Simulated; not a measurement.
YbZnSn: relaxation

The command:

```bash
dft run input.yaml --threads 2 --pin off --max-ram 4096MiB --backend cpu --events-out ev --progress --plain --runs-dir out
```

Input:

```yaml
crystal:
  lattice:
    - [2.256593, 3.979472, 0.033012]
    - [-2.303549, 4.006582, 0.01183]
    - [0.034064, 0.041633, 7.454538]
  atoms:
    - { symbol: Yb, position: [0.039316, 0.003583, 0.216101] }
    - { symbol: Yb, position: [0.964414, 0.022027, 0.730234] }
    - { symbol: Zn, position: [0.364555, 0.273774, 0.052779] }
    - { symbol: Zn, position: [0.682999, 0.672698, 0.570842] }
    - { symbol: Sn, position: [0.283431, 0.412259, 0.473731] }
    - { symbol: Sn, position: [0.628915, 0.696926, 0.982215] }
kpoints:
  mp_grid: { grid: [5, 5, 3], shift: [0.0, 0.5, 0.0] }
magnetization:
  spin_polarized: true
scf:
  occupations: { method: fermi_dirac }
  lower_state_search: "off"
hamiltonian:
  pseudopotentials: { kind: paw }
  xc: pbe
  hubbard:
    projectors: all-electron-ortho-atomic
    sites: [{ species: Yb, l: f, u_eff: 5.78 }]
basis:
  ecutwfc: 420
  fft_grid_basis: typed
relax:
  max_steps: 40
output:
  forces: true
  stress: true
  eigenvalues: true
  bader: false
  populations: true
  elf: true
  write_potential: true
  volumetric_format: npy
  dos:
    e_range: [-12, 8]
    de: 0.05
    projected: { site_lists: { Sn: [Sn], Yb: [Yb], Zn: [Zn] } }
checkpoint:
  read: saved_state
```

Origin of the cell: a strained cell with displaced atoms, so it need not be a known compound.

The smearing width isn't typed, so it takes its default of 0.1 eV.

The saved state is a converged single point of the same cell.

Steps:

```tsv
step	ΔF (meV/atom)	max force component (eV/Å)	SCF iterations	step was
1	0.0	3.081	10	accepted
2	-190.8	0.985	9	accepted
3	-222.3	0.019	9	accepted
4	-222.3	0.019	7	accepted
5	-222.3	0.012	7	accepted
6	-222.3	0.004	5	accepted
```

The starting structure.

Space group P1 (No. 1); the run's cell has a = 4.575 Å, b = 4.622 Å, c = 7.455 Å, α = 89.71°, β = 89.18°, γ = 59.45°. Shortest distances: Sn–Zn 2.36 Å, Yb–Zn 2.66 Å, Sn–Yb 2.89 Å.

The relaxed structure.

Space group P1 (No. 1); the run's cell has a = 4.575 Å, b = 4.622 Å, c = 7.455 Å, α = 89.71°, β = 89.18°, γ = 59.45°. Shortest distances: Sn–Zn 2.70 Å, Yb–Zn 2.98 Å, Sn–Yb 3.10 Å.

```yaml
crystal:
  lattice:
    - [2.25659, 3.97947, 0.03301]
    - [-2.30355, 4.00658, 0.01183]
    - [0.03406, 0.04163, 7.45454]
  atoms:
    - { symbol: Yb, position: [0.99798, 0.01172, 0.24399] }
    - { symbol: Yb, position: [0.98932, 0.01552, 0.74395] }
    - { symbol: Zn, position: [0.32918, 0.34608, 0.05253] }
    - { symbol: Zn, position: [0.65919, 0.68097, 0.55243] }
    - { symbol: Sn, position: [0.32706, 0.34722, 0.46665] }
    - { symbol: Sn, position: [0.66088, 0.67975, 0.96636] }
```

* Free energy lowered by: 222.3 meV/atom
* Final pressure: 3.50 GPa
* Relaxation steps listed: 6

Caveats: no spin-orbit coupling, though heavy elements are present; spin is on but no moment was typed; the SCF threshold is looser than advised for a stress; the k mesh is coarse if the cell is a metal.

The run took 2.6 min on 2 threads of Arm Neoverse V2, with other jobs on the host, peak memory 0.87 GiB, from a saved density.
